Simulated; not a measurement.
## Structure relaxation of RbVSe3

Computed with DFT PBE, scalar-relativistic, plane waves, PAW. Cutoff 420 eV, Γ-centred k mesh, Gaussian smearing, no spin polarisation in the final step.

The start puts RbVSe3 on the tetragonal perovskite structure type (P4mm, No. 99), with Rb in place of Ba, V in place of Ti, Se in place of O, at a guessed volume.

```
CELL_PARAMETERS angstrom
4.82487 0.00000 0.00000
0.00000 4.82487 0.00000
0.00000 0.00000 4.88533
ATOMIC_POSITIONS crystal
Rb 0.00000 0.00000 0.00000
V 0.50000 0.50000 0.51500
Se 0.50000 0.50000 0.97500
Se 0.00000 0.50000 0.48500
Se 0.50000 0.00000 0.48500
```

Cell and atoms relax at zero pressure; the relaxation can't lower the symmetry of the start. After a coarse first stage the cell is made exact in the group found at 0.06 Å.

Formation energies are uncorrected and refer to the elements' standard structures at the same level.

(1) What does it relax into?

(2) What are its volume, energy, density and gap?

Results:

(1) It keeps P4mm (No. 99), but not the shape of the type it started on. Conventional cell: a = 4.730 Å, c = 6.453 Å. Rb is coordinated by 4 Se at 3.41 Å and 4 Se at 3.70 Å (next Se at 4.32 Å); V is coordinated by 1 Se at 2.22 Å and 4 Se at 2.47 Å; around Se on Wyckoff site b (1 atom of the primitive cell) lie 1 V at 2.22 Å; Se on Wyckoff site c (2 atoms of the primitive cell) is coordinated by 2 V at 2.47 Å.

```xyz
5
Lattice="4.7304 0.0000 0.0000 0.0000 4.7304 0.0000 0.0000 0.0000 6.4525" Properties=species:S:1:pos:R:3 pbc="T T T"
Rb    0.0000    0.0000    0.1738
V     2.3652    2.3652    3.7266
Se    2.3652    2.3652    5.9465
Se    0.0000    2.3652    3.0132
Se    2.3652    0.0000    3.0132
```

(2) The volume per atom is 28.88 Å³, the density is 4.29 g/cm³ and the energy over the elements is -0.68 eV/atom. The gap on the 8×8×6 mesh is 0 eV (a metal).

The final run used a 8×8×6 mesh on its 5-atom cell and 0.10 eV smearing. For metals, differences of a few meV/atom aren't resolved. A structure relaxed within its symmetry needn't be a true minimum. The steps took of the order of 10 core-minutes in all.

Hardware used for the timed run behind this: one thread of Arm Neoverse V1. The host was shared with other jobs. The program was a development build.
